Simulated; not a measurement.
# GaN: from a guess to a relaxed structure, part 2 of 2

The task: take a trial cell of GaN to zero force and stress.

DFT PBE, scalar-relativistic, plane waves, PAW. The steps go on from the part before.

## (4) Final relaxation

The end of the coarse run is made exact in the group found at a tolerance of 0.06 Å and reduced to its primitive cell.

input.yaml reads:

```yaml
crystal:
  lattice:
    - [3.1624726443, 0.0, 0.0]
    - [-1.5812363221, 2.7387816487, 0.0]
    - [0.0, 0.0, 7.4322366468]
  atoms:
    - { symbol: Ga, position: [0.0, 0.5, 0.3333333333] }
    - { symbol: Ga, position: [0.5, 0.0, 0.0] }
    - { symbol: Ga, position: [0.5, 0.5, 0.6666666667] }
    - { symbol: "N", position: [0.5, 0.5, 0.1666666667] }
    - { symbol: "N", position: [0.0, 0.5, 0.8333333333] }
    - { symbol: "N", position: [0.5, 0.0, 0.5] }
basis:
  ecutwfc: 420
kpoints:
  mp_grid: { grid: [12, 12, 4] }
hamiltonian:
  xc: pbe
scf:
  occupations: { method: gaussian, width: 0.02 }
output:
  forces: true
  stress: true
  eigenvalues: true
relax:
  adjacent_minimum: "off"
  f_tol: 0.01
  max_steps: 80
  cell: { stress_tol: 0.05 }
```

On the command line:

```sh
> dft run input.yaml --threads 1 --pin off --max-ram 2560MiB --backend cpu --events-out ev --progress --plain --runs-dir out
```

Standard output (excerpt; [...] marks lines left out):

```text
Warning: RAYON_NUM_THREADS=1 ignored (pool sized by the plan → 1); use --threads N
[...]
Pseudopotentials: kind: paw
Pseudopotential: Ga, paw, valence charge 13, recommended cutoff 420 eV (normal), Ga.paw
Pseudopotential: N, paw, valence charge 5, recommended cutoff 420 eV (normal), N.paw
Functional definition: PBE
[...]
Crystal: 6 atoms, lattice volume = 64.373 Å³
Basis set: ecut = 420 eV, 1261 PW (Γ), exchange–correlation on 48×48×100 points (8 copies of the dense FFT grid, shifted against one another)
Bands: 33, of which v1, the nominal top of the filled ones, is band 27 counted from 1 (26 counted from 0)
Symmetry: 12 space group operations
Space group: P6422 (ITA 181), of the structure as read, at distance tolerance 4.0e-5 Å
k-points: 57 of 576 (time reversal used)
[...]
  P = ⅓ Tr σ = -0.0047 GPa (-0.047 kbar)
--- Band table (eV; the first three rows and the last of 57) ---
[...]
--- Relaxed structure (3 steps of the walk, 3 accepted, 1 SCFs on fresh bases) ---
  F+E_penalty+E_count = -12501.51665615 eV   max|allowed force component| = 2.355e-16 eV/Å   (the final SCF, on the basis selected at the relaxed cell)
  cell:  # Å, volume = 64.4873 Å³
    - [3.1638202390024834, -2.8879752482631295e-11, -6.332202322904045e-36]
    - [-1.581910119476231, 2.7399486999979445, 2.2359569418170838e-35]
    - [-1.4881528301242336e-35, 5.208534905434817e-35, 7.439089429469994]
  atoms:
    - { symbol: Ga, position: [-1.6003819062695926e-36, 0.5, 0.33333333333333337] }
    - { symbol: Ga, position: [0.49999999999999994, -8.077935669463161e-28, 1.7275463057422584e-35] }
    - { symbol: Ga, position: [0.5, 0.5000000000000001, 0.6666666666666666] }
    - { symbol: N, position: [0.5, 0.5000000000000001, 0.16666666666666666] }
    - { symbol: N, position: [-4.000954765673982e-36, 0.5, 0.8333333333333335] }
    - { symbol: N, position: [0.49999999999999994, -8.077935764511197e-28, 0.5] }
```

Run time: 48 s. Hardware: 1 thread of Arm Neoverse V1, shared host; peak memory 0.37 GiB.

Step by step:

| step | energy from step 1 (eV/cell) | largest force component (eV/Å) | pressure (GPa) | volume (Å³) |
| --- | --- | --- | --- | --- |
| 1 | 0.0000 | 0.0000 | 0.33 | 64.37 |
| 2 | 0.0001 | 0.0000 | 0.12 | 64.44 |
| 3 | 0.0003 | 0.0000 | -0.01 | 64.49 |
| 4 | -0.0002 | 0.0000 | 0.00 | 64.49 |

Step 1 is the start. Step 4 repeats the geometry before it on a plane-wave basis chosen anew for that cell, so its energy need not be comparable with the rows above.

|  | before | after | change |
| --- | --- | --- | --- |
| a (Å) | 3.162 | 3.164 | 0.0 % |
| b (Å) | 3.162 | 3.164 | 0.0 % |
| c (Å) | 7.432 | 7.439 | +0.1 % |
| volume (Å³/atom) | 10.73 | 10.75 | +0.2 % |
| shortest distance (Å) | 2.009 | 2.010 | +0.1 % |
| space group (0.01 Å) | P6_422 | P6_422 | same |

The run keeps the 12 symmetry operations of the start, so it could not have lowered the symmetry.

## (5) What came out

The summary covers parts 1 to 2. Changes of volume or cell count from the first structure of part 1.

| quantity | value |
| --- | --- |
| symmetry at the end (tolerance 0.02 Å) | space group P6_422 (No. 181) |
| conventional cell | a = 3.164 Å, b = 3.164 Å, c = 7.439 Å, α = 90.00°, β = 90.00°, γ = 120.00° |
| volume | 10.75 Å³/atom |
| energy over the elements (uncorrected; H, N, O, F and Cl as molecules) | -0.07 eV/atom |
| gap on the mesh | 1.20 eV |

**Reading.** The space group P6_422 (No. 181) is kept, and the volume per atom grows by 28.9 % from the first guess. A negative formation energy is needed for stability but isn't enough; other structures and compounds were not set against it here. No finished test with a distortion of lower symmetry is shown, so the end may be a saddle point.
